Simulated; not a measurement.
Method: DFT PBE, scalar-relativistic, plane waves, PAW, and for the lanthanide a 4f-in-core norm-conserving potential. Each cell gets a short relaxation within its symmetry: 690 eV, a coarse mesh through Γ, smearing of 0.2 eV, at most 16 steps to 0.08 eV/Å and 0.8 GPa. No spin polarisation. Energies are free energies per atom, good to about 0.1 eV/atom between metallic cells, end volumes are rough, and groups of ends are read at 0.1 Å.

Two trial cells of Tb5O, not yet relaxed:

A.

```yaml
crystal:
  lattice:
    - [4.43026, 0.00000, 0.00000]
    - [-2.21513, 3.83672, 0.00000]
    - [0.00000, 0.00000, 8.56630]
  atoms:
    - { symbol: Tb, position: [0.33333, 0.66667, 0.25222] }
    - { symbol: Tb, position: [0.33333, 0.66667, 0.74778] }
    - { symbol: Tb, position: [0.66667, 0.33333, 0.74778] }
    - { symbol: Tb, position: [0.66667, 0.33333, 0.25222] }
    - { symbol: Tb, position: [0.00000, 0.00000, 0.50000] }
    - { symbol: O, position: [0.00000, 0.00000, 0.00000] }
```

B.

```yaml
crystal:
  lattice:
    - [5.42712, 0.00000, 0.00000]
    - [-2.71356, 4.70002, 0.00000]
    - [0.00000, 0.00000, 6.73029]
  atoms:
    - { symbol: Tb, position: [0.33333, 0.66667, 0.28497] }
    - { symbol: Tb, position: [0.33333, 0.66667, 0.71503] }
    - { symbol: Tb, position: [0.66667, 0.33333, 0.71503] }
    - { symbol: Tb, position: [0.66667, 0.33333, 0.28497] }
    - { symbol: Tb, position: [0.00000, 0.00000, 0.00000] }
    - { symbol: O, position: [0.00000, 0.00000, 0.50000] }
```

Problem. Does the order of the two change on relaxation?

Solution. As given, B is lower by 0.78 eV/atom. Relaxed, both reach the same group and a like arrangement, but the cells still differ (a = 5.762 Å, c = 5.780 Å against a = 5.739 Å, c = 5.831 Å), so at the screen's loose tolerances they are two strained forms of one type, 0.02 eV/atom apart, too close to order. A goes from P6/mmm at 24.3 Å³/atom to P6/mmm at 27.7 Å³/atom and gains 0.97 eV/atom. B goes from P6/mmm at 28.6 Å³/atom to P6/mmm at 27.7 Å³/atom and gains 0.17 eV/atom. The closest pair in A goes from Tb–Tb at 2.56 Å to Tb–Tb at 2.79 Å. The closest pair in B goes from Tb–Tb at 2.89 Å to Tb–Tb at 2.86 Å. At the end, in A: around Tb on a site of symmetry 3m lie 1 Tb at 2.79 Å, 1 Tb at 2.99 Å, 3 Tb at 3.33 Å, 3 Tb at 3.61 Å and 3 O at 3.65 Å; Tb on a site of symmetry 6/mmm has 2 O at 2.89 Å and 12 Tb at 3.61 Å; around O lie 2 Tb at 2.89 Å and 12 Tb at 3.65 Å. The lowest end among all the guesses of this search lies 0.89 eV/atom under the better of the two.

The lanthanide is trivalent by construction, without f bands, f moments or other valences.

Of two of the runs behind this (PBE cell relaxation; inputs of 6 atoms), the shorter took 39 s of wall time and the longer 68 s, on one thread of Intel Xeon Platinum 8375C (Ice Lake). Launch command: `dft run input.yaml --threads 1 --pin off --max-ram 2816MiB --backend cpu --events-out ev --progress --plain --runs-dir out`. The hosts were shared with other jobs. The program was a development build.
